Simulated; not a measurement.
Be and Cd on the sites of zinc blende: ordering energies of BeCd3Te4

All numbers below come from an electronic-structure code, DFT PBE, scalar-relativistic, plane waves, PAW. Settings: cutoff 420 eV, Γ-centred meshes spaced at most about 0.3 Å⁻¹ (2π included), Gaussian smearing. No spin polarisation.

Temperature and zero-point effects are left out. Each row is a relaxed arrangement of Be and Cd on shared sites of the zinc blende type. The column n gives the unlike atoms among the 12 nearest shared sites, averaged over those sites; energies count from the lowest row.

| row | space group | source | atoms | n (of 12) | V (Å³/atom) | gap on mesh (eV) | ΔE (meV/atom) |
| --- | --- | --- | --- | --- | --- | --- | --- |
| 1 | P-4m2 (No. 115) | invented | 8 | 4.00 | 32.49 | 0.94 | 32.2 |
| 2 | Pmm2 (No. 25) | invented | 8 | 5.00 | 32.36 | 0.96 | ? |
| 3 | P-43m (No. 215) | invented | 8 | 6.00 | 32.39 | 1.11 | 13.9 |
| 4 | I-42m (No. 121) | invented | 8 | 6.00 | 32.24 | 1.07 | 0.0 |

The cell of row 2:

Space group Pmm2 (No. 25). a = 4.472 Å, b = 9.005 Å, c = 6.428 Å, α = 90.00°, β = 90.00°, γ = 90.00°
| atom | site | symmetry | x | y | z |
| --- | --- | --- | --- | --- | --- |
| Be | 1d | mm2 | 0.5000 | 0.5000 | 0.5084 |
| Cd | 2g | m.. | 0.0000 | 0.2710 | 0.0016 |
| Cd | 1c | mm2 | 0.5000 | 0.0000 | 0.4982 |
| Te | 2h | m.. | 0.5000 | 0.2757 | 0.7273 |
| Te | 1a | mm2 | 0.0000 | 0.0000 | 0.2283 |
| Te | 1b | mm2 | 0.0000 | 0.5000 | 0.3073 |

Q: Estimate the missing energy, and say where the row ranks.

A: 16.2 meV/atom, above row 3 and below row 1. The energy falls with n on the whole, though n alone doesn't fix it. Rows 3 and 4 share n and still differ by 13.9 meV/atom, so farther pairs, strain or a change of electronic state count too. Row 2: Be is surrounded by 4 Te at 2.46–2.58 Å; Cd on a site of symmetry m has 4 Te at 2.84–2.85 Å; Cd on a site of symmetry mm2 is surrounded by 4 Te at 2.83–2.89 Å; Te on a site of symmetry m is surrounded by 1 Be at 2.46 Å and 3 Cd at 2.85–2.89 Å; 2 more sites not described.

These runs have no spin–orbit coupling, which can matter for Te. Kohn–Sham gaps at this level usually fall short of measured ones. The missing spin–orbit coupling can work the other way here. The lowest form computed is outside the table: Pmn2_1, 1 meV/atom below the lowest row. Only small cells were tried; in real samples the shared sites are often disordered. Some types were kept out of the candidates beforehand, so the set may lack a known form.
